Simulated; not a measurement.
The calculation used an electronic-structure code, DFT PBE, scalar-relativistic, plane waves, PAW. Settings: cutoff 420 eV, Γ-centred meshes spaced at most about 0.3 Å⁻¹, and about 0.25 Å⁻¹ or finer for metals (2π included), Gaussian smearing. No spin polarisation.

Temperature and zero-point effects are left out.

Two forms of Ge2BiP3 were relaxed alike.

A.

```yaml
crystal:
  lattice:
    - [6.49875, 0.00000, 0.00000]
    - [-3.24938, 5.62809, 0.00000]
    - [0.00000, 0.00000, 3.37875]
  atoms:
    - { symbol: Ge, position: [0.66667, 0.33333, 0.00000] }
    - { symbol: Ge, position: [0.33333, 0.66667, 0.00000] }
    - { symbol: Bi, position: [0.00000, 0.00000, 0.00000] }
    - { symbol: P, position: [0.50000, 0.00000, 0.50000] }
    - { symbol: P, position: [0.00000, 0.50000, 0.50000] }
    - { symbol: P, position: [0.50000, 0.50000, 0.50000] }
```

B.

```yaml
crystal:
  lattice:
    - [4.66342, 0.00000, 0.00000]
    - [-2.33171, 4.03864, 0.00000]
    - [0.00000, 0.00000, 6.24615]
  atoms:
    - { symbol: Ge, position: [0.66667, 0.33333, 0.36671] }
    - { symbol: Ge, position: [0.33333, 0.66667, 0.63329] }
    - { symbol: Bi, position: [0.00000, 0.00000, 0.00000] }
    - { symbol: P, position: [0.66667, 0.33333, 0.77501] }
    - { symbol: P, position: [0.33333, 0.66667, 0.22499] }
    - { symbol: P, position: [0.00000, 0.00000, 0.50000] }
```

Question: Which form is favoured at zero pressure, and by what margin per atom?

Answer: B is lower, by 92 meV/atom. A has space group P6/mmm (No. 191), 20.6 Å³/atom and no gap on its mesh; B has Ge and Bi ordered on caesium chloride sites, space group P-3m1 (No. 164), 19.6 Å³/atom and no gap. The shortest distance is 2.52 Å (Ge–P) in A and 2.55 Å (Ge–P) in B. The denser one is the lower, and pressure would at first widen the difference. Even the lower one lies +0.44 eV/atom against the reference forms of the elements (uncorrected), so neither is stable at this level. In A, Ge is surrounded by 6 P at 2.52 Å, 2 Ge at 3.38 Å, 3 Ge at 3.75 Å and 3 Bi at 3.75 Å; Bi has 2 Bi at 3.38 Å, 12 P at 3.66 Å and 6 Ge at 3.75 Å; around P lie 4 Ge at 2.52 Å, 6 P at 3.25–3.38 Å and 4 Bi at 3.66 Å. In B, Ge is surrounded by 1 P at 2.55 Å, 6 P at 2.82–2.83 Å, 3 Ge at 3.17 Å and 3 Bi at 3.53 Å; around Bi lie 8 P at 3.04–3.12 Å and 6 Ge at 3.53 Å; P on a site of symmetry 3m is surrounded by 1 Ge at 2.55 Å, 3 Ge at 2.83 Å, 3 Bi at 3.04 Å and 3 P at 3.19 Å; 1 more site not described. Both come from invented guesses.

These runs have no spin–orbit coupling, which can matter for Bi. Cells relaxed within their symmetry can be saddle points.
